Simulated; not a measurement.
# KNbO3: the cost of one run

Program: an electronic-structure code, driven from Python. Level of theory: DFT PBE+U, plane waves, PAW. These are calculated values, not measurements.

## Step 1: The structure

It takes space group Pm-3m (No. 221, cubic). Conventional cell: a = 4.029 Å, b = 4.029 Å, c = 4.029 Å, α = 90.00°, β = 90.00°, γ = 90.00°. K (site symmetry m-3m) has 12 O at 2.85 Å as nearest neighbours. Around Nb (site symmetry m-3m) lie 6 O at 2.01 Å. O (site symmetry 4/mmm) has 2 Nb at 2.01 Å and 4 K at 2.85 Å as nearest neighbours.

The script holds or builds the structure itself.

## Step 2: Script

knbo3.py

```python
"""DFT+U scan for KNbO3."""

import dft as az
import numpy as np

MESH = (6, 6, 6)
SMEARING = "Fixed"
FUNCTIONAL = "pbe"
ECUT = 420


def count_gap(report):
    # lowest empty less highest filled band, counting bands; zero where they overlap
    return max(report.get("gap_by_band_count_ev") or 0.0, 0.0)

lattice = az.Lattice.of(
    (4.02918, 0.0, 0.0),
    (0.0, 4.02918, 0.0),
    (0.0, 0.0, 4.02918),
)
sites = [
    ("K", (0.0, 0.0, 0.0)),
    ("Nb", (0.5, 0.5, 0.5)),
    ("O", (0.0, 0.5, 0.5)),
    ("O", (0.5, 0.0, 0.5)),
    ("O", (0.5, 0.5, 0.0)),
]
structure = az.Crystal(lattice=lattice)
for symbol, position in sites:
    structure = structure.atom(symbol, position)

base = (
    structure.calculation()
    .kpoints(*MESH, center="gamma")
    .occupations(SMEARING)
    .functional(FUNCTIONAL)
    .basis(ECUT)
    .band_table()
)
rows = []
for u in [1.0, 3.0, 5.0, 7.0]:
    r = base.hubbard("Nb", "d", u_eff=u).run(threads=1, backend="cpu").report
    shell = r["hubbard"]["n_scf"]
    rows.append((u, count_gap(r), sum(shell) / len(shell), r["n_iterations"]))
for row in rows:
    print("; ".join(f"{name} = {round(v, 4) if isinstance(v, float) else v}" for name, v in zip(["U_eff eV", "gap by band count eV", "Nb d occupation (projector)", "iterations"], row)))
```

## Step 3: The calls as engine input

The package turns the script's settings into the engine's input (first run):

```yaml
crystal:
  lattice:
    - [4.02918, 0.0, 0.0]
    - [0.0, 4.02918, 0.0]
    - [0.0, 0.0, 4.02918]
  atoms:
    - { symbol: K, position: [0.0, 0.0, 0.0] }
    - { symbol: Nb, position: [0.5, 0.5, 0.5] }
    - { symbol: O, position: [0.0, 0.5, 0.5] }
    - { symbol: O, position: [0.5, 0.0, 0.5] }
    - { symbol: O, position: [0.5, 0.5, 0.0] }
basis:
  ecutwfc: 420.0
kpoints:
  mp_grid:
    grid: [6, 6, 6]
    shift: [0.0, 0.0, 0.0]
hamiltonian:
  xc: pbe
  hubbard:
    - { species: Nb, l: d, u_eff: 1.0 }
scf:
  occupations:
    method: fixed
output:
  eigenvalues: true
```

## Step 4: Launch

On the command line:

```
$ python knbo3.py
```

**Question.** How long does this script take on 1 thread of Arm Neoverse V1, shared host, and how much memory does it need?

About 11 s, with a peak of 0.41 GiB.
